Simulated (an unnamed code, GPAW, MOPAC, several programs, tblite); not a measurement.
What each method gives for BTe (GaSe-type monolayer)

BTe as a GaSe-type monolayer, relaxed with r2SCAN in the unnamed code, was computed with several methods. The sheet's in-plane cell has a = 3.556 Å, b = 3.556 Å (γ = 120.0°), and its outermost atoms lie 3.81 Å apart along the normal. Around B lie 1 B at 1.71 Å and 3 Te at 2.31 Å; around Te lie 3 B at 2.31 Å. Note: simulated data, non-magnetic, for a generated structure that need not be the stable one.

```
B Te
1.0
     3.55605    0.00000    0.00000
    -1.77803    3.07963    0.00000
     0.00000    0.00000   30.88053
B Te
2 2
Direct
  0.33333 0.66667 0.38393
  0.33333 0.66667 0.32849
  0.66667 0.33333 0.41787
  0.66667 0.33333 0.29456
```
Periodic in the plane only; c spans the vacuum.

Gaps and times are for a single point on this cell. Times are rough, from shared hosts (Arm Neoverse V1), and each method has its own mesh and cell size. PM6 (MOPAC) and PM7 (MOPAC): levels, charges or heat of formation failed a check of plausibility, so no values are given. PM6 (MOPAC), PM7 (MOPAC), GFN1-xTB (tblite), GFN2-xTB (tblite) treat a cluster of cells at its zone centre, which samples few k points: where these miss a band edge, the gap comes out too large for that reason alone. Gaps from k meshes are read at a limited set of points (mesh, symmetry points, PBE's band edges), so each method's own least gap may be somewhat smaller. xTB and the PM methods were fitted mostly to molecules, and can miss a solid's gap by electronvolts. Minimal bases can be far off for gaps. GLLB-SC's gap includes the derivative discontinuity. d marks a direct gap, i an indirect one (no mark: not told apart).

```tsv
method	kind	gap (eV)	atoms computed	processor time
PM6 (MOPAC)	semi-empirical	–	36	–
PM7 (MOPAC)	semi-empirical	–	36	–
GFN1-xTB (tblite)	tight binding	2.92	36	–
GFN2-xTB (tblite)	tight binding	2.08	36	–
light PBE (260 eV and a coarse mesh)	light plane-wave	1.54 i	4	5.5 s
PBE/single zeta (GPAW)	small basis	2.48 i	4	–
PBE	semilocal	1.55 i	4	20 s
r2SCAN	semilocal	1.78 i	4	48 s
GLLB-SC (GPAW)	model potential	2.27	4	–
```

Against r2SCAN (1.78 eV) and with closed or daggered gaps left aside, the nearest gap at the points sampled is that of PBE (-0.23 eV) and the farthest that of GFN1-xTB (tblite) (+1.14 eV). r2SCAN is only a yardstick of convenience: semilocal gaps usually lie below measured ones, which GLLB-SC and hybrids aim to mend.

No spin-orbit coupling is included; it can move band edges with weight on the heavy atoms by tenths of an eV.
